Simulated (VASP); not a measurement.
A run of VASP 6.6.1 is set up as follows.

INCAR

```
SYSTEM = Mg2ZnO3
  PREC = Accurate
  ENCUT = 520
  EDIFF = 1E-6
  ISMEAR = 0
  SIGMA = 0.03
  LREAL = .False.
  LASPH = .True.
  NELM = 120
  ALGO = Normal
  ISIF = 3
  LWAVE = .False.
  LCHARG = .False.
  GGA = PE
  IBRION = 2
  NSW = 90
  EDIFFG = -0.01
  KPAR = 4
```

Contents of KPOINTS:

```
Automatic mesh
0
Gamma
  10 10 10
  0 0 0
```

The input POSCAR:

```
Mg2ZnO3
1.0
   -1.5140000000      2.1370000000      4.5270000000
    1.5140000000     -2.1370000000      4.5270000000
    1.5140000000      2.1370000000     -4.5270000000
Mg Zn O
2 1 3
Direct
    0.3345482700      0.3345482700      0.0000000000
    0.6654517300      0.6654517300      0.0000000000
    0.0000000000      0.0000000000      0.0000000000
    0.1716368500      0.6716368500      0.5000000000
    0.8283631500      0.3283631500      0.5000000000
    0.5000000000      0.0000000000      0.5000000000
```

Potentials or basis: VASP PAW PBE potentials, release 64 (Mg, Zn, O).

The run is started by

```console
$ cat potpaw_PBE.64/Mg/POTCAR potpaw_PBE.64/Zn/POTCAR potpaw_PBE.64/O/POTCAR > POTCAR
$ mpirun -np 4 vasp_std > vasp.out
```

Q: Estimate the band gap on the k mesh.

A: 2.68 eV, indirect (least direct gap 3.29 eV).

Q: Estimate the relaxed cell.

A: a = 5.238 Å, b = 5.238 Å, c = 5.238 Å, α = 146.39°, β = 131.83°, γ = 60.02°.

Q: Estimate the relaxed volume.

A: 9.79 Å³/atom.

Q: Estimate the space group after relaxing (to 0.05 Å).

A: Immm (No. 71).

Final structure:
```xyz
6
Lattice="-1.5143 2.1377 4.5356 1.5143 -2.1377 4.5356 1.5143 2.1377 -4.5356" Properties=species:S:1:pos:R:3 pbc="T T T"
Mg    0.0000    0.0000    3.0331
Mg    1.5143    2.1377    1.5025
Zn    0.0000    0.0000    0.0000
O     1.5143    0.0000    1.5562
O     0.0000    2.1377    2.9794
O     0.0000    2.1377    0.0000
```

A k mesh can miss the band edges. PBE gaps usually lie below the measured ones, often by a third to a half.

The PBE cell relaxation behind this (6 atoms in its input) took 3.8 min of wall time on 4 MPI ranks of Intel Xeon Platinum 8488C (Sapphire Rapids). The host was shared with other jobs.
